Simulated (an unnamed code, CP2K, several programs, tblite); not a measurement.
Energy against volume for NaH, CsCl type, at fixed shape and fractional coordinates, computed by several methods (PBE and r2SCAN, where shown, with plane waves in the unnamed code); the cell shown is that of r2SCAN. Space group Pm-3m (No. 221), cubic; conventional cell a = 2.932 Å, 12.61 Å³ an atom. Na is surrounded by 8 H at 2.54 Å; H is surrounded by 8 Na at 2.54 Å. The calculation is spin-unpolarised, and the structure need not be a phase that has been made. Energies count from each curve's lowest point; fits are third-order Birch-Murnaghan.

```
Na H
1.0
     2.93239    0.00000    0.00000
     0.00000    2.93239    0.00000
     0.00000    0.00000    2.93239
Na H
1 1
Cartesian
  0.0000 0.0000 0.0000
  1.4662 1.4662 1.4662
```

PBE/DZVP (CP2K), on the shape of the cell shown:
```
V (Å³/atom)  E (meV/atom)
     11.095         13.56
     11.851          0.00
     12.608          3.92
     13.364          8.31
     14.121         21.21
```
This method gives a far smaller gap than DFT in a full basis, or none.
The points scatter about a smooth fit, so no fit is quoted.

PBE/SZV (CP2K), on the shape of the cell shown:

| V (Å³/atom) | E (meV/atom) |
| --- | --- |
| 11.095 | 13.75 |
| 11.851 | 0.00 |
| 12.608 | 7.60 |
| 13.364 | 16.28 |
| 14.121 | 34.89 |

This method gives a far smaller gap than DFT in a full basis, or none.
The points scatter about a smooth fit, so no fit is quoted.

Task: PBE, on the shape of its own relaxed cell, gives
```tsv
V (Å³/atom)	E (meV/atom)
12.251	3.75
12.642	0.87
13.033	0.00
13.424	0.87
13.815	3.28
```
What equilibrium volume and bulk modulus follow?

Result: V₀ = 13.02 Å³ an atom and B₀ = 24 GPa.

GFN1-xTB (tblite), on the shape of the cell shown, as a cluster of 54 atoms at the zone centre:
```csv
V (Å³/atom),E (meV/atom)
11.095,89.87
11.851,53.20
12.608,28.33
13.364,11.46
14.121,0.00
```
The lowest point is an end point, so the minimum isn't bracketed.

light PBE (260 eV, its own mesh), on the shape of the cell shown:
```
V (Å³/atom)  E (meV/atom)
     11.599         27.73
     12.103          7.55
     12.608          0.00
     13.112          4.21
     13.616          0.20
     14.121         17.11
```
The points scatter about a smooth fit, as a low cutoff and a light mesh can make them, so no fit is quoted.

Wall time of the runs, where recorded: PBE single point in the unnamed code (11 runs, 2 atoms), 0.24 to 0.47 s each on 2 threads. They ran on Arm Neoverse V1. Each time covers all that its run computed. The hosts were shared, so the times are rough. The unnamed code was a development build.
